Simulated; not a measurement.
A free-standing 1T monolayer of CdF2, relaxed with r2SCAN. In-plane lattice: a = 3.504 Å, b = 3.504 Å, γ = 120.0°; thickness between the outer nuclei 1.96 Å. Cd has 6 F at 2.25 Å; F has 3 Cd at 2.25 Å.

```yaml
crystal:
  lattice:
    - [3.50418, 0.00000, 0.00000]
    - [-1.75209, 3.03471, 0.00000]
    - [0.00000, 0.00000, 28.25484]
  atoms:
    - { symbol: Cd, position: [0.00000, 0.00000, 0.31853] }
    - { symbol: F, position: [0.33333, 0.66667, 0.35316] }
    - { symbol: F, position: [0.66667, 0.33333, 0.28389] }
```
Two periodic directions, a and b.

3 runs of a PAW code on this cell differ in the functional (and in the settings that go with it). Levels are in eV from each run's valence top; v1 is the last filled band, c1 the first empty one.

Run A, mean stress +0.5 N/m (compression positive):
```
point     v4     v3     v2     v1     c1     c2
    Γ  -1.36  -1.06   0.00   0.00   6.00   9.08
    M  -2.17  -1.27  -0.46  -0.02   9.98  11.54
    K  -2.01  -1.69  -0.37  -0.37  10.47  13.05
```

Run B, mean stress +1.9 N/m (compression positive):
```
point     v4     v3     v2     v1    c1     c2
    Γ  -1.33  -0.99   0.00   0.00  3.94   7.21
    M  -2.10  -1.18  -0.39  -0.04  7.63   9.42
    K  -1.88  -1.65  -0.34  -0.34  8.08  10.96
```

Run C, mean stress +0.4 N/m (compression positive):
```
point     v4     v3     v2     v1     c1     c2
    Γ  -1.36  -1.07   0.00   0.00   6.76   9.80
    M  -2.18  -1.28  -0.46  -0.02  10.78  12.30
    K  -2.02  -1.70  -0.38  -0.38  11.27  13.82
```

Question: Match the runs to PBE, HSE06, PBE0.

Answer: A is HSE06, B is PBE, C is PBE0. In order of the gap: PBE 3.94, HSE06 6.00, PBE0 6.76 eV.

These are computed values for a spin-unpolarised cell that may be hypothetical; none is a measurement.

Spin-orbit coupling is left out.

The stress of a hybrid is loosely converged in these runs.

The meshes of the hybrids are coarse, so their gaps aren't converged to the digits shown.

Wall-clock times with 3 atoms in the input: PBE band structure, 5 s on 2 threads; r2SCAN relaxation, 11 s on one NVIDIA H100 GPU, with 2 threads; PBE relaxation, 23 s on one NVIDIA H100 GPU, with 2 threads; HSE06 single point, 26 s on one NVIDIA H100 GPU, with 2 threads; PBE0 single point, 35 s on one NVIDIA H100 GPU, with 2 threads. They ran on 2 threads of AMD EPYC 7R13 (Zen 3), plus one NVIDIA H100 GPU for 4 of the runs. This isn't a like-for-like benchmark. The hosts were shared, and the program was a development build.
